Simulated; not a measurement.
Theory: DFT PBE, scalar-relativistic, plane waves, PAW. Settings: cutoff 420 eV, Γ-centred meshes spaced at most about 0.3 Å⁻¹, and about 0.25 Å⁻¹ or finer for metals (2π included), Gaussian smearing. No spin polarisation.

All energies are static (0 K, no zero-point motion).

Problem. Which of these relaxed structures of In2GeO3 is the lowest in energy?
A.

Space group C2/m (No. 12). a = 5.374 Å, b = 9.314 Å, c = 7.609 Å, α = 90.00°, β = 103.72°, γ = 90.00°
```json
{"atom": "In", "site": "2b", "symmetry": "2/m", "x": "0.5000", "y": "0.0000", "z": "0.0000"}
{"atom": "In", "site": "2c", "symmetry": "2/m", "x": "0.0000", "y": "0.0000", "z": "0.5000"}
{"atom": "In", "site": "4h", "symmetry": "2", "x": "0.5000", "y": "0.1694", "z": "0.5000"}
{"atom": "Ge", "site": "4g", "symmetry": "2", "x": "0.5000", "y": "0.3333", "z": "0.0000"}
{"atom": "O", "site": "8j", "symmetry": "1", "x": "0.3636", "y": "0.1824", "z": "0.1374"}
{"atom": "O", "site": "4i", "symmetry": "m", "x": "0.9111", "y": "0.0000", "z": "0.1375"}
```

B.

Space group P-4m2 (No. 115). a = 3.215 Å, b = 3.215 Å, c = 8.041 Å, α = 90.00°, β = 90.00°, γ = 90.00°
```
atom  site  symmetry       x       y       z
  In    2g      2mm. 0.0000  0.5000  0.6746
  Ge    1a      -4m2  0.0000  0.0000  0.0000
   O    2g      2mm. 0.0000  0.5000  0.3911
   O    1b      -4m2  0.5000  0.5000  0.0000
```

Solution. A. The other, B, lies 0.34 eV/atom higher. Counting O atoms around Ge and In (those within 1.25 times the shortest such distance or 1.15 times the sum of covalent radii, 1.27 where that leaves under three; the shortest distance is added where it exceeds 1.18 times the sum of covalent radii; a slash parts the counts of unlike sites): A has In 2 from 2.7 Å/6, Ge 6; B has In 5, Ge 4 from 2.3 Å. Both come from invented guesses. The lowest form computed isn't among them: it has space group Cmc2_1 (No. 36), 18.4 Å³/atom and lies 35 meV/atom below the best shown.

Cells relaxed within their symmetry can be saddle points. Some candidate types were left out of the draw beforehand, so a known form may be missing.
